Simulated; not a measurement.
Level of theory: DFT PBE, scalar-relativistic, plane waves, PAW. Settings: cutoff 420 eV, Γ-centred meshes spaced at most about 0.3 Å⁻¹, and about 0.25 Å⁻¹ or finer for metals (2π included), Gaussian smearing. No spin polarisation in the final relaxations.

These are static total energies at zero pressure. All come from trial cells, and lower structures may exist.

Question: Which of these relaxed structures of ZnSi₃N is the lowest in energy?
A.

```cif
data_structure
_symmetry_space_group_name_H-M 'R32:H'
_symmetry_Int_Tables_number 155
_cell_length_a 6.1952
_cell_length_b 6.1952
_cell_length_c 7.4251
_cell_angle_alpha 90.000
_cell_angle_beta 90.000
_cell_angle_gamma 120.000
_cell_volume 246.80
loop_
_atom_site_label
_atom_site_type_symbol
_atom_site_symmetry_multiplicity
_atom_site_Wyckoff_symbol
_atom_site_fract_x
_atom_site_fract_y
_atom_site_fract_z
_atom_site_occupancy
Zn1 Zn 3 b 0.00000 0.00000 0.50000 1
Si1 Si 9 d 0.66667 0.04969 0.33333 1
N1 N 3 a 0.00000 0.00000 0.00000 1
```

B.

```cif
data_structure
_symmetry_space_group_name_H-M 'Cmmm'
_symmetry_Int_Tables_number 65
_cell_length_a 5.1236
_cell_length_b 10.2039
_cell_length_c 3.2645
_cell_angle_alpha 90.000
_cell_angle_beta 90.000
_cell_angle_gamma 90.000
_cell_volume 170.67
loop_
_atom_site_label
_atom_site_type_symbol
_atom_site_symmetry_multiplicity
_atom_site_Wyckoff_symbol
_atom_site_fract_x
_atom_site_fract_y
_atom_site_fract_z
_atom_site_occupancy
Zn1 Zn 2 a 0.00000 0.00000 0.00000 1
Si1 Si 4 i 0.00000 0.23618 0.00000 1
Si2 Si 2 b 0.50000 0.00000 0.00000 1
N1 N 2 c 0.50000 0.00000 0.50000 1
```

C.

```cif
data_structure
_symmetry_space_group_name_H-M 'P4mm'
_symmetry_Int_Tables_number 99
_cell_length_a 3.9285
_cell_length_b 3.9285
_cell_length_c 5.6770
_cell_angle_alpha 90.000
_cell_angle_beta 90.000
_cell_angle_gamma 90.000
_cell_volume 87.62
loop_
_atom_site_label
_atom_site_type_symbol
_atom_site_symmetry_multiplicity
_atom_site_Wyckoff_symbol
_atom_site_fract_x
_atom_site_fract_y
_atom_site_fract_z
_atom_site_occupancy
Zn1 Zn 1 a 0.00000 0.00000 0.09769 1
Si1 Si 1 a 0.00000 0.00000 0.51921 1
Si2 Si 2 c 0.50000 0.00000 0.76987 1
N1 N 1 b 0.50000 0.50000 0.78736 1
```

D.

```cif
data_structure
_symmetry_space_group_name_H-M 'R3m:H'
_symmetry_Int_Tables_number 160
_cell_length_a 6.6723
_cell_length_b 6.6723
_cell_length_c 5.6466
_cell_angle_alpha 90.000
_cell_angle_beta 90.000
_cell_angle_gamma 120.000
_cell_volume 217.70
loop_
_atom_site_label
_atom_site_type_symbol
_atom_site_symmetry_multiplicity
_atom_site_Wyckoff_symbol
_atom_site_fract_x
_atom_site_fract_y
_atom_site_fract_z
_atom_site_occupancy
Zn1 Zn 3 a 0.00000 0.00000 0.03817 1
Si1 Si 9 b 0.70167 0.85083 0.48393 1
N1 N 3 a 0.00000 0.00000 0.38506 1
```

Answer: D. It has space group R3m (No. 160); the next, A, with space group R32 (No. 155), lies 57 meV/atom higher. Counting Si or Zn atoms around N (for each partner element, those within 1.25 times its shortest distance or 1.15 times the sum of covalent radii, where it is the nearest in units of that sum or under 1.3), the lowest has N 4 and the next has N 3. The next holds Si–Si chains (shortest 2.53 Å); in the lowest the shortest Si–Si distance is 2.72 Å, near bonding range too. Even the lowest lies +0.20 eV/atom against the elements.

Cells relaxed within their symmetry can be saddle points. Some candidate types were left out of the draw beforehand, so a known form may be missing.

Run times: 4 of the runs behind this (PBE cell relaxation; inputs of 5 atoms) took 2 to 2.8 min of wall time each, on one thread of Intel Xeon at 2.7 GHz. Launch command: `dft run input.yaml --threads 1 --pin off --max-ram 2560MiB --backend cpu --events-out ev --progress --plain --runs-dir out`. The hosts were shared, so the times are rough. The program was a development build.
